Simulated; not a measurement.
## Equation of state of iron, hcp

Theory: DFT, BLYP, plane waves (420 eV) with PAW, scalar-relativistic. (PAW data from PBE, frozen cores regenerated.)

The cell is scaled uniformly from the relaxed one, with fractional coordinates and shape fixed. Energies are extrapolated to zero smearing, pressures are those at the given smearing. Magnetic state: spin not included. Spin polarisation is off; a magnetic state may lie lower.

```tsv
V (Å³/atom)	E − E₀ (meV/atom)	P (GPa)
9.350	150.5	43.94
9.775	60.3	25.85
10.200	13.1	11.45
10.625	0.0	-0.02
11.050	14.3	-9.16
11.475	50.3	-16.43
11.900	103.5	-22.18
```

Question: Fit a third-order Birch-Murnaghan equation.

Answer: V₀ = 10.60 Å³/atom, B₀ = 259 GPa, B₀′ = 4.6.

Timing: 7 timed runs behind this (BLYP equation of state; inputs of 2 atoms) took 2.4 to 3.6 s of wall time each (median 3.1 s), on 2 threads (processor not recorded). The program was a development build.
